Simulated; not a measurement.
Method: DFT PBE, scalar-relativistic, plane waves, PAW. All cells share a 420 eV cutoff and Γ-centred k meshes spaced at most about 0.3 Å⁻¹ (about 0.25 or finer for metals, 2π included). No spin polarisation.

These are static total energies at zero pressure.

Compare these two cells of Tl3O, each relaxed at this level.

A. Space group C2/m (No. 12), monoclinic, a = 6.158 Å, b = 3.568 Å, c = 9.966 Å, β = 99.5°. Tl on a site of symmetry m is surrounded by 3 O at 2.56–2.57 Å and 7 Tl at 3.39–3.57 Å; Tl on a site of symmetry 2/m has 8 Tl at 3.39–3.57 Å; O is surrounded by 6 Tl at 2.56–2.57 Å.

B. Space group Amm2 (No. 38), orthorhombic, a = 8.356 Å, b = 5.613 Å, c = 5.816 Å. Tl on a site of symmetry mm2 has 1 O at 2.40 Å and 2 O at 2.85 Å; around Tl on a site of symmetry m lies 1 O at 2.31 Å; O has 3 Tl at 2.31–2.40 Å and 2 Tl at 2.85 Å.

**Question.** Which is lower in energy, and by how much?

**Answer.** A is lower, by 121 meV/atom. A has space group C2/m (No. 12), 27.0 Å³/atom and no gap on its mesh; B has space group Amm2 (No. 38), 34.1 Å³/atom and no gap. Counting Tl atoms around O (those within 1.25 times the shortest such distance or 1.15 times the sum of covalent radii; a plus sign parts nearer from farther groups; the shortest distance is added where it is long for a bond), A has O 6 from 2.6 Å and B has O 3+2. The denser one is the lower, and pressure would at first widen the difference. Origin: A, invented, then shaken at random and relaxed again; B, invented.

These runs have no spin–orbit coupling, which can matter for Tl. In C2/m, Amm2 an odd number of electrons in the primitive cell allows no gap without spin; a larger cell or a magnetic state could open one. Cells relaxed within their symmetry can be saddle points.
